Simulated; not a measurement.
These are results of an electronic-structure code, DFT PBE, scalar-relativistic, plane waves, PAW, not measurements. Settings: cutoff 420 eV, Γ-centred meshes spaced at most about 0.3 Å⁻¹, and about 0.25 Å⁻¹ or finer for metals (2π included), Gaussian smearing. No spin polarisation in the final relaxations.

These are static total energies at zero pressure.

Two relaxed structures of In2S:

A.

```
In S
1.0
     3.81074    0.00000    0.00000
    -1.90537    3.30020    0.00000
     0.00000    0.00000    8.08092
In S
2 1
Cartesian
  0.0000 2.2001 6.2597
  0.0000 2.2001 1.8212
  0.0000 0.0000 0.0000
```

B.

```
In S
1.0
     0.00000    3.59533    3.59533
     3.59533    0.00000    3.59533
     3.59533    3.59533    0.00000
In S
2 1
Direct
  0.25000 0.25000 0.25000
  0.75000 0.75000 0.75000
  0.00000 0.00000 0.00000
```

Question: Which form is favoured at zero pressure, and by what margin per atom?

Answer: A is lower, by 195 meV/atom. A has space group P-6m2 (No. 187), 33.9 Å³/atom and a gap of 0.19 eV on its mesh; B has the anti-fluorite type, space group Fm-3m (No. 225), 31.0 Å³/atom and no gap. Counting S atoms around In (those within 1.25 times the shortest such distance or 1.15 times the sum of covalent radii; the shortest distance is added where it is long for a bond), A has In 3 and B has In 4 from 3.1 Å. In A, In has 3 S at 2.86 Å; around S lie 6 In at 2.86 Å. In B, around In lie 4 S at 3.11 Å and 6 In at 3.60 Å; S has 8 In at 3.11 Å. Both come from invented guesses. A third cell relaxed alike, in P-3m1, lies 47 meV/atom below the lower of the two.

Weakly bound directions are ill-defined at this level, which has no dispersion term (P-6m2), and this can change margins and order among such cells. Kohn–Sham gaps at this level usually fall short of measured ones. Cells relaxed within their symmetry can be saddle points.

Timing: 3 of the runs behind this (PBE cell relaxation; inputs of 3 atoms) needed 7.5 to 50 s of wall time each, on one thread of Intel Xeon 6975P-C (Granite Rapids). Launch command: `dft run input.yaml --threads 1 --pin off --max-ram 2560MiB --backend cpu --events-out ev --progress --plain --runs-dir out`. The hosts were shared with other jobs. The program was a development build.
